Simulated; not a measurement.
# Ga2SbAs: the cell at several levels of theory, part 2 of 2

The system is Ga2SbAs as one 8-atom ordering (Pmn2_1) on the wurtzite lattice, a generated structure that needn't be the ground state.

Plane waves. Earlier steps stand in the parts before.

### 3 r2SCAN: cell and atoms

Start: the result of step 2.

Input file input.yaml:

```yaml
crystal:
  lattice:
    - [4.2204794777, 0.0, 0.0]
    - [0.0, 7.3094449589, 0.0]
    - [0.0, 0.0, 6.9367339019]
  atoms:
    - { symbol: As, position: [0.0, 0.9255866753, -0.0038704286] }
    - { symbol: Sb, position: [0.5, 0.4134653959, 0.0043306244] }
    - { symbol: As, position: [0.5, 0.0744133247, 0.4961295714] }
    - { symbol: Sb, position: [0.0, 0.5865346041, 0.5043306244] }
    - { symbol: Ga, position: [0.0, 0.9277230124, 0.3617468085] }
    - { symbol: Ga, position: [0.5, 0.3984565134, 0.3877929957] }
    - { symbol: Ga, position: [0.5, 0.0722769876, 0.8617468085] }
    - { symbol: Ga, position: [0.0, 0.6015434866, 0.8877929957] }
kpoints:
  mp_grid: { grid: [6, 4, 4] }
hamiltonian:
  xc: r2scan
scf:
  occupations: { method: fermi_dirac, width: 0.02 }
relax:
  f_tol: 0.005
  cell: {}
```

Run with:

```sh
$ dft run input.yaml --threads 2 --pin off --max-ram 29491MiB --backend cpu --events-out ev --progress --plain --runs-dir out
```

Standard output:

```text
Engine: dft, x86_64-unknown-linux-gnu
Pseudopotentials: kind: paw
Pseudopotential: As, paw, valence charge 15, recommended cutoff 500 eV (meta_gga), As.paw
Pseudopotential: Sb, paw, valence charge 15, recommended cutoff 500 eV (meta_gga), Sb.paw
Pseudopotential: Ga, paw, valence charge 13, recommended cutoff 500 eV (meta_gga), Ga.paw
Functional definition: r2SCAN
  parameter k0 = 0.174
  parameter k1 = 0.065
  parameter a1 = 4.9479
  exchange = r2scan_x(k0 = k0, k1 = k1, a1 = a1)
  correlation = r2scan_c
Crystal: 8 atoms, lattice volume = 213.994 Å³
Basis set: ecut = 500 eV, 5449 PW (Γ), exchange–correlation on 128×216×216 points (64 copies of the dense FFT grid, shifted against one another)
Bands: 68, of which v1, the nominal top of the filled ones, is band 56 counted from 1 (55 counted from 0)
Symmetry: 4 space group operations
Space group: Pmn21 (ITA 31), of the structure as read, at distance tolerance 6.0e-5 Å
k-points: 36 of 96 (time reversal used)
Non-local potential: As, projectors of the file, l = 0: 2, l = 1: 2, l = 2: 3, l = 3: 1
Non-local potential: Sb, projectors of the file, l = 0: 2, l = 1: 2, l = 2: 2, l = 3: 2
Non-local potential: Ga, projectors of the file, l = 0: 2, l = 1: 2, l = 2: 3, l = 3: 1
PAW form: soft (Blöchl's): semilocal exchange-correlation on the pseudo side does not see the compensation charge
PAW frozen core: As, regenerated for the run's functional (the file was generated under x = pbe(κ = 0.804, μ = 0.2195149727645171), c = pbe(β = 0.06672455060314922))
PAW frozen core: Sb, regenerated for the run's functional (the file was generated under x = pbe(κ = 0.804, μ = 0.2195149727645171), c = pbe(β = 0.06672455060314922))
PAW frozen core: Ga, regenerated for the run's functional (the file was generated under x = pbe(κ = 0.804, μ = 0.2195149727645171), c = pbe(β = 0.06672455060314922))
PAW one-centre angular grid: As, 590 points (default); XC on 160 Gauss nodes
PAW one-centre angular grid: Sb, 590 points (default); XC on 160 Gauss nodes
PAW one-centre angular grid: Ga, 590 points (default); XC on 160 Gauss nodes
Initial density: superposition of atomic densities (neutral atoms: chi_scale 0, normalization atom), corrected by the library's trained network
Initial wavefunctions: pseudopotential atomic-orbital guess
Functional: x = r2scan, c = r2scan; τ floored in thin density (d = 2e-4 eV/Å³)
SCF iter   1: F=—  HF=-37890.794560 eV  |F-HF|=—  |Δ(HF+E_count)|=         —  Δρ=7.78e-3  dr2=5.05e-2  dr2_τ=1.24e-2  ethr=1.77e-3  ⟨swp⟩=6.1  Hψ=9065  notcnv=0  defer=5
preconditioner: auto → Resta (q_TF=auto, 2.449 Å⁻¹)  ε∞=3.1  [insulator: Δε(μ)=0.157 eV  Ē_g=14.780 eV  σ=0.020 eV  W_gap=0.96  n_scr=54 (ndim 8)  ℏωp=21.5 eV  f_vac=0.094  D(μ)=0.05/eV (n_scr^D=0)  ε∞_Penn≈3.1]
SCF iter   2: F=—  HF=-37890.819003 eV  |F-HF|=—  |Δ(HF+E_count)|=   2.44e-2  Δρ=2.10e-3  dr2=4.90e-3  dr2_τ=1.55e-4  ethr=4.51e-5  ⟨swp⟩=3.0  Hψ=5237  notcnv=0  defer=234
SCF iter   3: F=—  HF=-37890.818383 eV  |F-HF|=—  |Δ(HF+E_count)|=   6.20e-4  Δρ=1.74e-3  dr2=2.62e-3  dr2_τ=2.65e-5  ethr=4.38e-6  ⟨swp⟩=2.0  Hψ=3689  notcnv=0  defer=126
automatic band count: iteration 3 solves 65 bands in place of 68: the levels show a gap, and the empty bands left out lie too high to hold charge; the band table lists the bands solved (type scf.n_extra_bands for more)
SCF iter   4: F=—  HF=-37890.818850 eV  |F-HF|=—  |Δ(HF+E_count)|=   4.67e-4  Δρ=4.29e-4  dr2=1.94e-4  dr2_τ=3.60e-6  ethr=2.34e-6  ⟨swp⟩=2.9  Hψ=4282  notcnv=0  defer=126
SCF iter   5: F=—  HF=-37890.818849 eV  |F-HF|=—  |Δ(HF+E_count)|=   1.39e-6  Δρ=9.38e-5  dr2=1.56e-5  dr2_τ=3.25e-7  ethr=1.73e-7  ⟨swp⟩=2.0  Hψ=4226  notcnv=0  defer=126
SCF iter   6: F=—  HF=-37890.818928 eV  |F-HF|=—  |Δ(HF+E_count)|=   7.92e-5  Δρ=3.01e-5  dr2=2.55e-6  dr2_τ=3.28e-8  ethr=1.40e-8  ⟨swp⟩=2.0  Hψ=3150  notcnv=0  defer=126
SCF iter   7: F=—  HF=-37890.818930 eV  |F-HF|=—  |Δ(HF+E_count)|=   2.09e-6  Δρ=8.96e-6  dr2=2.56e-7  dr2_τ=2.36e-9  ethr=2.28e-9  ⟨swp⟩=2.0  Hψ=3510  notcnv=0  defer=126
SCF iter   8: F=-37890.818930 eV  HF=-37890.818930 eV  |F-HF|=5.51e-8  |Δ(HF+E_count)|=   8.54e-8  Δρ=4.01e-6  dr2=3.53e-8  dr2_τ=4.49e-10  ethr=8.93e-11  ⟨swp⟩=4.5  Hψ=7847  notcnv=0
SCF 1 converged in 8 iterations: F = -37890.818930 eV  dr2 = 3.53e-8
relax step   1: F+E_penalty+E_count = -37890.81892997 eV  Δ(F+E_penalty+E_count) = +0.000e0 eV  max|allowed force component| = 4.362e-2 eV/Å  Δτ_max = 0.0000 Å  P = -2.200 GPa  Ω = 213.994 Å³  (8 SCF iters, dr2 threshold 1.00e-7 eV, accepted)
Crystal: 8 atoms, lattice volume = 203.002 Å³
Basis set: ecut = 500 eV, 5145 PW (Γ), exchange–correlation on 128×216×216 points (64 copies of the dense FFT grid, shifted against one another)
Initial density: handed on by an earlier stage of this run
Initial wavefunctions: those handed on with the density
iter 1 solved again at ethr=1.05e-5 eV; its pass at ethr=3.10e-3 eV (dr2=1.17e-2 eV) is discarded
SCF iter   1: F=—  HF=-37890.755290 eV  |F-HF|=—  |Δ(HF+E_count)|=         —  Δρ=2.57e-3  dr2=1.18e-2  dr2_τ=4.11e-2  ethr=1.05e-5  ⟨swp⟩=2.9  Hψ=10940  notcnv=0
automatic band count: iteration 1 solves 65 bands in place of 68: the levels show a gap, and the empty bands left out lie too high to hold charge; the band table lists the bands solved (type scf.n_extra_bands for more)
preconditioner: auto → Resta (q_TF=auto, 2.471 Å⁻¹)  ε∞=3.4  [insulator: Δε(μ)=0.213 eV  Ē_g=14.304 eV  σ=0.020 eV  W_gap=0.99  n_scr=46 (ndim 8)  ℏωp=22.1 eV  f_vac=0.069  D(μ)=0.01/eV (n_scr^D=0)  ε∞_Penn≈3.4]
SCF iter   2: F=—  HF=-37890.869198 eV  |F-HF|=—  |Δ(HF+E_count)|=   1.14e-1  Δρ=1.68e-3  dr2=5.05e-3  dr2_τ=3.47e-5  ethr=1.05e-5  ⟨swp⟩=3.1  Hψ=4306  notcnv=0
SCF iter   3: F=—  HF=-37890.869777 eV  |F-HF|=—  |Δ(HF+E_count)|=   5.79e-4  Δρ=6.86e-4  dr2=1.14e-3  dr2_τ=1.25e-5  ethr=4.51e-6  ⟨swp⟩=2.8  Hψ=3823  notcnv=0
SCF iter   4: F=—  HF=-37890.869957 eV  |F-HF|=—  |Δ(HF+E_count)|=   1.80e-4  Δρ=3.36e-4  dr2=1.04e-4  dr2_τ=2.28e-6  ethr=1.02e-6  ⟨swp⟩=2.0  Hψ=4470  notcnv=0
SCF iter   5: F=—  HF=-37890.869944 eV  |F-HF|=—  |Δ(HF+E_count)|=   1.27e-5  Δρ=1.10e-4  dr2=2.68e-5  dr2_τ=1.92e-7  ethr=9.27e-8  ⟨swp⟩=2.0  Hψ=4337  notcnv=0
SCF iter   6: F=—  HF=-37890.869948 eV  |F-HF|=—  |Δ(HF+E_count)|=   3.63e-6  Δρ=4.31e-5  dr2=3.81e-6  dr2_τ=2.91e-8  ethr=2.39e-8  ⟨swp⟩=2.0  Hψ=3636  notcnv=0
SCF iter   7: F=-37890.869948 eV  HF=-37890.869948 eV  |F-HF|=2.95e-7  |Δ(HF+E_count)|=   1.69e-7  Δρ=1.63e-5  dr2=5.50e-7  dr2_τ=2.86e-9  ethr=7.14e-10  ⟨swp⟩=4.8  Hψ=8692  notcnv=0
SCF 2 converged in 7 iterations: F = -37890.869948 eV  dr2 = 5.50e-7
relax step   2: F+E_penalty+E_count = -37890.86994786 eV  Δ(F+E_penalty+E_count) = -5.102e-2 eV  max|allowed force component| = 1.726e-1 eV/Å  Δτ_max = 0.0231 Å  P = +0.808 GPa  Ω = 203.002 Å³  energy of the carried Pulay correction = +2.298e-3 eV  (7 SCF iters, dr2 threshold 8.00e-7 eV, accepted)
Crystal: 8 atoms, lattice volume = 205.620 Å³
Basis set: ecut = 500 eV, 5209 PW (Γ), exchange–correlation on 128×216×216 points (64 copies of the dense FFT grid, shifted against one another)
iter 1 solved again at ethr=4.79e-6 eV; its pass at ethr=3.10e-3 eV (dr2=5.36e-3 eV) is discarded
SCF iter   1: F=—  HF=-37890.851283 eV  |F-HF|=—  |Δ(HF+E_count)|=         —  Δρ=2.29e-3  dr2=5.44e-3  dr2_τ=1.56e-2  ethr=4.79e-6  ⟨swp⟩=2.8  Hψ=12367  notcnv=0
automatic band count: iteration 1 solves 65 bands in place of 68: the levels show a gap, and the empty bands left out lie too high to hold charge; the band table lists the bands solved (type scf.n_extra_bands for more)
preconditioner: auto → Resta (q_TF=auto, 2.466 Å⁻¹)  ε∞=3.4  [insulator: Δε(μ)=0.134 eV  Ē_g=14.223 eV  σ=0.020 eV  W_gap=0.93  n_scr=46 (ndim 8)  ℏωp=22.0 eV  f_vac=0.084  D(μ)=0.07/eV (n_scr^D=0)  ε∞_Penn≈3.4]
SCF iter   2: F=—  HF=-37890.880840 eV  |F-HF|=—  |Δ(HF+E_count)|=   2.96e-2  Δρ=1.30e-3  dr2=1.28e-3  dr2_τ=1.37e-5  ethr=4.79e-6  ⟨swp⟩=3.1  Hψ=4472  notcnv=0
SCF iter   3: F=—  HF=-37890.881116 eV  |F-HF|=—  |Δ(HF+E_count)|=   2.76e-4  Δρ=5.60e-4  dr2=3.43e-4  dr2_τ=2.34e-6  ethr=1.14e-6  ⟨swp⟩=1.3  Hψ=2353  notcnv=0
SCF iter   4: F=—  HF=-37890.881303 eV  |F-HF|=—  |Δ(HF+E_count)|=   1.86e-4  Δρ=2.85e-4  dr2=9.27e-5  dr2_τ=4.64e-7  ethr=3.06e-7  ⟨swp⟩=2.0  Hψ=3552  notcnv=0
SCF iter   5: F=—  HF=-37890.881299 eV  |F-HF|=—  |Δ(HF+E_count)|=   3.16e-6  Δρ=8.00e-5  dr2=1.21e-5  dr2_τ=7.26e-8  ethr=8.27e-8  ⟨swp⟩=2.0  Hψ=3515  notcnv=0
SCF iter   6: F=—  HF=-37890.881302 eV  |F-HF|=—  |Δ(HF+E_count)|=   2.48e-6  Δρ=1.81e-5  dr2=8.16e-7  dr2_τ=4.79e-9  ethr=1.08e-8  ⟨swp⟩=2.0  Hψ=2844  notcnv=0
SCF iter   7: F=-37890.881302 eV  HF=-37890.881302 eV  |F-HF|=4.39e-8  |Δ(HF+E_count)|=   3.01e-7  Δρ=4.68e-6  dr2=5.71e-8  dr2_τ=9.69e-10  ethr=7.14e-10  ⟨swp⟩=4.1  Hψ=7425  notcnv=0
SCF 3 converged in 7 iterations: F = -37890.881302 eV  dr2 = 5.71e-8
relax step   3: F+E_penalty+E_count = -37890.88130209 eV  Δ(F+E_penalty+E_count) = -1.135e-2 eV  max|allowed force component| = 4.164e-2 eV/Å  Δτ_max = 0.0234 Å  P = -0.058 GPa  Ω = 205.620 Å³  energy of the carried Pulay correction = +1.740e-3 eV  (7 SCF iters, dr2 threshold 8.00e-7 eV, accepted)
Crystal: 8 atoms, lattice volume = 205.549 Å³
Basis set: ecut = 500 eV, 5193 PW (Γ), exchange–correlation on 128×216×216 points (64 copies of the dense FFT grid, shifted against one another)
iter 1 solved again at ethr=5.16e-7 eV; its pass at ethr=3.10e-3 eV (dr2=5.78e-4 eV) is discarded
SCF iter   1: F=—  HF=-37890.877634 eV  |F-HF|=—  |Δ(HF+E_count)|=         —  Δρ=8.49e-4  dr2=5.79e-4  dr2_τ=3.50e-3  ethr=5.16e-7  ⟨swp⟩=2.6  Hψ=10092  notcnv=0
automatic band count: iteration 1 solves 65 bands in place of 68: the levels show a gap, and the empty bands left out lie too high to hold charge; the band table lists the bands solved (type scf.n_extra_bands for more)
preconditioner: auto → Resta (q_TF=auto, 2.466 Å⁻¹)  ε∞=3.4  [insulator: Δε(μ)=0.135 eV  Ē_g=14.229 eV  σ=0.020 eV  W_gap=0.93  n_scr=46 (ndim 8)  ℏωp=22.0 eV  f_vac=0.081  D(μ)=0.07/eV (n_scr^D=0)  ε∞_Penn≈3.4]
SCF iter   2: F=—  HF=-37890.881838 eV  |F-HF|=—  |Δ(HF+E_count)|=   4.20e-3  Δρ=4.96e-4  dr2=1.70e-4  dr2_τ=2.35e-6  ethr=5.16e-7  ⟨swp⟩=2.9  Hψ=4244  notcnv=0
SCF iter   3: F=—  HF=-37890.881877 eV  |F-HF|=—  |Δ(HF+E_count)|=   3.87e-5  Δρ=2.14e-4  dr2=4.23e-5  dr2_τ=3.02e-7  ethr=1.52e-7  ⟨swp⟩=1.0  Hψ=2340  notcnv=0
SCF iter   4: F=—  HF=-37890.881957 eV  |F-HF|=—  |Δ(HF+E_count)|=   8.06e-5  Δρ=3.11e-5  dr2=2.44e-6  dr2_τ=3.23e-8  ethr=3.78e-8  ⟨swp⟩=3.0  Hψ=4421  notcnv=0
SCF iter   5: F=—  HF=-37890.881957 eV  |F-HF|=—  |Δ(HF+E_count)|=   1.77e-7  Δρ=1.54e-5  dr2=5.77e-7  dr2_τ=5.92e-9  ethr=2.18e-9  ⟨swp⟩=2.0  Hψ=4325  notcnv=0
SCF iter   6: F=-37890.881957 eV  HF=-37890.881957 eV  |F-HF|=9.07e-9  |Δ(HF+E_count)|=   5.44e-8  Δρ=5.31e-6  dr2=6.89e-8  dr2_τ=6.80e-10  ethr=9.67e-11  ⟨swp⟩=3.0  Hψ=10491  notcnv=0
SCF 4 converged in 6 iterations: F = -37890.881957 eV  dr2 = 6.89e-8
relax step   4: F+E_penalty+E_count = -37890.88195712 eV  Δ(F+E_penalty+E_count) = -6.550e-4 eV  max|allowed force component| = 1.124e-2 eV/Å  Δτ_max = 0.0091 Å  P = -0.031 GPa  Ω = 205.549 Å³  energy of the carried Pulay correction = +1.755e-3 eV  (6 SCF iters, dr2 threshold 1.08e-7 eV, accepted)
Crystal: 8 atoms, lattice volume = 205.444 Å³
iter 1 solved again at ethr=9.13e-9 eV; its pass at ethr=3.10e-3 eV (dr2=1.02e-5 eV) is discarded
SCF iter   1: F=—  HF=-37890.881842 eV  |F-HF|=—  |Δ(HF+E_count)|=         —  Δρ=1.07e-4  dr2=1.05e-5  dr2_τ=1.08e-4  ethr=9.13e-9  ⟨swp⟩=3.1  Hψ=10634  notcnv=0
automatic band count: iteration 1 solves 65 bands in place of 68: the levels show a gap, and the empty bands left out lie too high to hold charge; the band table lists the bands solved (type scf.n_extra_bands for more)
preconditioner: auto → Resta (q_TF=auto, 2.466 Å⁻¹)  ε∞=3.4  [insulator: Δε(μ)=0.141 eV  Ē_g=14.231 eV  σ=0.020 eV  W_gap=0.94  n_scr=46 (ndim 8)  ℏωp=22.0 eV  f_vac=0.081  D(μ)=0.06/eV (n_scr^D=0)  ε∞_Penn≈3.4]
SCF iter   2: F=—  HF=-37890.881966 eV  |F-HF|=—  |Δ(HF+E_count)|=   1.24e-4  Δρ=6.47e-5  dr2=4.25e-6  dr2_τ=6.65e-8  ethr=9.13e-9  ⟨swp⟩=3.0  Hψ=4236  notcnv=0
SCF iter   3: F=—  HF=-37890.882030 eV  |F-HF|=—  |Δ(HF+E_count)|=   6.37e-5  Δρ=2.76e-5  dr2=1.02e-6  dr2_τ=6.89e-9  ethr=3.80e-9  ⟨swp⟩=1.4  Hψ=2368  notcnv=0
SCF iter   4: F=—  HF=-37890.882030 eV  |F-HF|=—  |Δ(HF+E_count)|=   2.20e-7  Δρ=4.34e-6  dr2=3.95e-8  dr2_τ=8.30e-10  ethr=9.07e-10  ⟨swp⟩=3.0  Hψ=4356  notcnv=0
SCF iter   5: F=—  HF=-37890.882030 eV  |F-HF|=—  |Δ(HF+E_count)|=   2.09e-8  Δρ=2.10e-6  dr2=9.34e-9  dr2_τ=1.92e-10  ethr=8.32e-12  ⟨swp⟩=5.0  Hψ=9439  notcnv=0
SCF iter   6: F=-37890.882030 eV  HF=-37890.882030 eV  |F-HF|=1.89e-10  |Δ(HF+E_count)|=   2.71e-9  Δρ=6.76e-7  dr2=1.03e-9  dr2_τ=1.32e-11  ethr=8.32e-12  ⟨swp⟩=4.0  Hψ=7795  notcnv=0
SCF 5 converged in 6 iterations: F = -37890.882030 eV  dr2 = 1.03e-9
relax step   5: F+E_penalty+E_count = -37890.88202975 eV  Δ(F+E_penalty+E_count) = -7.263e-5 eV  max|allowed force component| = 2.469e-3 eV/Å  Δτ_max = 0.0017 Å  P = +0.001 GPa  Ω = 205.444 Å³  energy of the carried Pulay correction = +1.777e-3 eV  (6 SCF iters, dr2 threshold 9.32e-9 eV, accepted)
Basis set: ecut = 500 eV, 5193 PW (Γ), exchange–correlation on 128×216×200 points (64 copies of the dense FFT grid, shifted against one another)
Initial wavefunctions: pseudopotential atomic-orbital guess (no wavefunctions were taken with the density)
iter 1 solved again at ethr=3.04e-7 eV; its pass at ethr=3.10e-3 eV (dr2=3.40e-4 eV) is discarded
SCF iter   1: F=—  HF=-37890.880436 eV  |F-HF|=—  |Δ(HF+E_count)|=         —  Δρ=4.29e-5  dr2=1.34e-6  dr2_τ=9.72e-7  ethr=3.04e-7  ⟨swp⟩=3.1  Hψ=15825  notcnv=0
preconditioner: auto → Resta (q_TF=auto, 2.466 Å⁻¹)  ε∞=3.2  [insulator: Δε(μ)=0.142 eV  Ē_g=14.821 eV  σ=0.020 eV  W_gap=0.94  n_scr=46 (ndim 8)  ℏωp=22.0 eV  f_vac=0.081  D(μ)=0.06/eV (n_scr^D=0)  ε∞_Penn≈3.2]
SCF iter   2: F=—  HF=-37890.880437 eV  |F-HF|=—  |Δ(HF+E_count)|=   1.42e-6  Δρ=3.17e-5  dr2=9.45e-7  dr2_τ=2.58e-8  ethr=1.19e-9  ⟨swp⟩=2.2  Hψ=4119  notcnv=0
SCF iter   3: F=—  HF=-37890.880437 eV  |F-HF|=—  |Δ(HF+E_count)|=   2.32e-7  Δρ=3.97e-6  dr2=2.01e-8  dr2_τ=2.92e-9  ethr=8.44e-10  ⟨swp⟩=2.0  Hψ=3744  notcnv=0
SCF iter   4: F=—  HF=-37890.880437 eV  |F-HF|=—  |Δ(HF+E_count)|=   7.94e-8  Δρ=1.75e-6  dr2=3.91e-9  dr2_τ=4.98e-11  ethr=1.79e-11  ⟨swp⟩=2.0  Hψ=3745  notcnv=0
SCF iter   5: F=—  HF=-37890.880437 eV  |F-HF|=—  |Δ(HF+E_count)|=   1.51e-9  Δρ=4.23e-7  dr2=9.09e-11  dr2_τ=9.54e-12  ethr=3.50e-12  ⟨swp⟩=2.0  Hψ=4438  notcnv=0
SCF iter   6: F=-37890.880437 eV  HF=-37890.880437 eV  |F-HF|=0.00e0  |Δ(HF+E_count)|=  4.66e-10  Δρ=2.00e-7  dr2=3.80e-11  dr2_τ=1.11e-12  ethr=1.00e-12  ⟨swp⟩=5.0  Hψ=8800  notcnv=0
SCF 6 converged in 6 iterations: F = -37890.880437 eV  dr2 = 3.80e-11
relax step   6: F+E_penalty+E_count = -37890.88043709 eV  Δ(F+E_penalty+E_count) = +1.593e-3 eV  max|allowed force component| = 2.470e-3 eV/Å  Δτ_max = 0.0000 Å  P = -0.006 GPa  Ω = 205.444 Å³  stress off target by 1.26e-2 GPa  SCF on the basis re-selected at this cell (its energy is not comparable with the rows above)  (6 SCF iters)
basis re-selected at this cell: Δ(F+E_penalty+E_count) = +1.593e-3 eV, ΔP = -0.007 GPa vs the last step (what re-selecting the basis moved, of the pressure what is left beyond the Pulay correction that the steps carried, after the strain that the cell walked since its last selection, with what the two solves' SCF thresholds leave and, on support functions, any second-order correction that the steps lacked; it is no measure of the basis error at this ecutwfc). The dense FFT grid was sized anew with the basis: this SCF ran on 32×54×50 points, the steps before it on 32×54×54, so part of this shift can come from that change (see relax.cell in the input reference). This SCF's stress stands 1.26e-2 GPa from its target on what of the cell is left free (relax.cell.stress_tol is 5.00e-2 GPa) and its largest allowed force component is 2.47e-3 eV/Å (relax.f_tol is 5.00e-3 eV/Å): within both
SCF converged after 6 iterations
Free energy (F): -37890.880437 eV
Harris-Foulkes:  -37890.880437 eV  (|F-HF|=0.00e0)
Internal energy: -37890.880331 eV  (E = F + TS)
E sigma→0 (E₀):  -37890.880384 eV
Entropy (-TS):   -0.000106 eV (-0.013 meV/atom)
Fermi energy:    8.094960 eV
--- Per-component energies (eV) ---
  E_band       = -1230.267307
  E_kinetic    = 1079.475155
  E_local      = -15801.763960  (includes V_loc(G=0)·N_el)
  E_nonlocal   = 1095.237129
  E_hartree    = 7625.501636
  E_xc         = -651.226204
  E_vxc        = -610.431477  (∫ρ·V_xc dr)
  E_paw        = -20917.729702  (= ΣΔE_a)
  E_vpaw       = -2278.905744  (= ΣTr[D̂ρ^β])
  E_aug_tail   = -0.000178  (compensation charges beyond the density's cutoff)
  E_vtau       = 35.118759  (kinetic-family band-sum trace: ∫τ·v_τ [+ j·A + Jᵃ·Aᵃ] dr)
  E_ewald      = -10315.859185
  E_core_change = -4.515021  (= ΣΔE_core)
  E_smearing   = -0.000106  (= −TS)
  E_closure    = -0.000000  (closes the sum)
  Σ components = -37890.880437   (vs F -37890.880437, Δ=0.00e0)
--- Forces (eV/Å), atoms counted from 1 ---
  atom   1  As    -0.00000000    -0.00053124     0.00247010
  atom   2  Sb    -0.00000000     0.00237237     0.00013893
  atom   3  As     0.00000000     0.00053124     0.00247010
  atom   4  Sb     0.00000000    -0.00237237     0.00013893
  atom   5  Ga     0.00000000     0.00056329    -0.00192215
  atom   6  Ga    -0.00000000     0.00002219    -0.00068745
  atom   7  Ga     0.00000000    -0.00056329    -0.00192215
  atom   8  Ga     0.00000000    -0.00002219    -0.00068745
  max |Σ_I F_I| component: 1.14e-6 eV/Å
--- Stress (GPa, compression-positive) ---
       -0.012558      -0.000000       0.000000
       -0.000000      -0.008374      -0.000000
        0.000000      -0.000000       0.002082
  P = ⅓ Tr σ = -0.0063 GPa (-0.063 kbar)
--- Relaxed structure (5 steps of the walk, 5 accepted, 1 SCFs on fresh bases) ---
  F+E_penalty+E_count = -37890.88043709 eV   max|allowed force component| = 2.470e-3 eV/Å   (the final SCF, on the basis selected at the relaxed cell)
  cell:  # Å, volume = 205.4444 Å³
    - [4.164168343422839, 3.28910194332603e-18, 6.198344195390771e-18]
    - [5.696392968140754e-18, 7.206827865905301, -4.8836528450565184e-33]
    - [1.0187530716117485e-17, -4.63463374386118e-33, 6.84576402806508]
  atoms:
    - { symbol: As, position: [2.4640326668722896e-20, 0.9253052865125383, -0.003843988689867006] }
    - { symbol: Sb, position: [0.5, 0.41331302712816637, 0.004346226767248567] }
    - { symbol: As, position: [0.5, 0.07469471348746166, 0.4961560113101331] }
    - { symbol: Sb, position: [-1.6072211982137624e-20, 0.5866869728718336, 0.5043462267672486] }
    - { symbol: Ga, position: [-2.5370871614876947e-20, 0.9280411976625674, 0.3616896021053611] }
    - { symbol: Ga, position: [0.5, 0.39899886690209824, 0.3878081598172573] }
    - { symbol: Ga, position: [0.5, 0.07195880233743249, 0.8616896021053613] }
    - { symbol: Ga, position: [5.075817598930148e-20, 0.6010011330979017, 0.8878081598172575] }
```

Wall time 2.9 min (2 threads of AMD EPYC 7R13 (Zen 3), shared host); peak memory 1.3 GiB.

Step by step:

```
step  energy change (meV/atom)  largest force (eV/Å)  pressure (GPa)  volume (Å³/atom)
   1                       0.0                0.0436           -2.20            26.749
   2                      -6.4                0.1726            0.81            25.375
   3                      -7.8                0.0416           -0.06            25.703
   4                      -7.9                0.0112           -0.03            25.694
   5                      -7.9                0.0025            0.00            25.681
   6                      -7.7                0.0025           -0.01            25.681
```

Step 6 solves the same cell on a plane-wave basis chosen anew, so the energy can jump there without a move.

The table lists every geometry solved, with passes on a fresh basis, whose energies don't compare exactly with the rows above.

|  | before | after | change |
| --- | --- | --- | --- |
| a (Å) | 4.220 | 4.164 | -1.33 % |
| b (Å) | 7.309 | 7.207 | -1.40 % |
| c (Å) | 6.937 | 6.846 | -1.31 % |
| volume (Å³/atom) | 26.749 | 25.681 | -4.00 % |
| shortest distance (Å) | 2.485 | 2.452 | -1.32 % |
| space group | Pmn2_1 | Pmn2_1 | same |

### 4 All levels compared

This closing draws on all 2 parts.

| level | a (Å) | b (Å) | c (Å) | volume (Å³/atom) | space group | SCF geometries |
| --- | --- | --- | --- | --- | --- | --- |
| PBE | 4.220 | 7.309 | 6.937 | 26.749 | Pmn2_1 | 7 |
| r2SCAN | 4.164 | 7.207 | 6.846 | 25.681 | Pmn2_1 | 6 |

What this shows: The first relaxation changed the volume by +13.6 % from the start. The volume runs from r2SCAN (least) to PBE (most), a spread of 4.2 %, or 1.4 % in length if all axes shared it alike.
